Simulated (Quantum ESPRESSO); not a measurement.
Here is a Quantum ESPRESSO 7.5 calculation.

Contents of pw.in:

```
&CONTROL
  calculation = 'relax'
  prefix = 'pwscf'
  outdir = './tmp'
  pseudo_dir = './pseudo'
  tprnfor = .true.
  tstress = .true.
  disk_io = 'low'
  nstep = 40
  forc_conv_thr = 0.0001
  etot_conv_thr = 1d-05
/
&SYSTEM
  ibrav = 0
  nat = 2
  ntyp = 2
  ecutwfc = 88
  nbnd = 15
  occupations = 'smearing'
  smearing = 'gaussian'
  degauss = 0.00073499
/
&ELECTRONS
  conv_thr = 4d-10
  electron_maxstep = 120
  mixing_beta = 0.5
/
&IONS
  ion_dynamics = 'bfgs'
/
ATOMIC_SPECIES
In   114.8180 In.upf
P     30.9738 P.upf
CELL_PARAMETERS angstrom
  -0.0147030000    2.9406000000    2.9406000000
   2.9406000000   -0.0147030000    2.9406000000
   2.9258970000    2.9258970000    0.0000000000
ATOMIC_POSITIONS crystal
In     0.0000000000    0.0000000000    0.0000000000
P      0.2500000000    0.2500000000    0.2500000000
K_POINTS automatic
8 8 8 0 0 0
```

Potentials or basis: PseudoDojo 0.4.1 SR PBEsol standard.

Launch:

```sh
$ OMP_NUM_THREADS=1 pw.x -in pw.in > pw.out
```

Task: Predict the band gap on the k mesh.

Result: 0.52 eV, direct.

Task: Predict the energy gained by relaxing.

Result: 0.2 meV/atom.

The path:
| step | energy change (eV) | largest force (eV/Å) | pressure (GPa) |
| --- | --- | --- | --- |
| 1 | 0.0000 | 0.0788 | 0.01 |
| 2 | -0.0002 | 0.0534 | 0.00 |
| 3 | -0.0004 | 0.0251 | 0.00 |
| 4 | -0.0004 | 0.0002 | 0.00 |

Caveat: spin-orbit coupling is left out, which moves the levels of the heavy elements.

Timing: the PBEsol relaxation behind this (2 atoms in its input) needed 6.9 min on one thread of AMD EPYC 7R43 (Zen 3). The host was shared with other jobs.
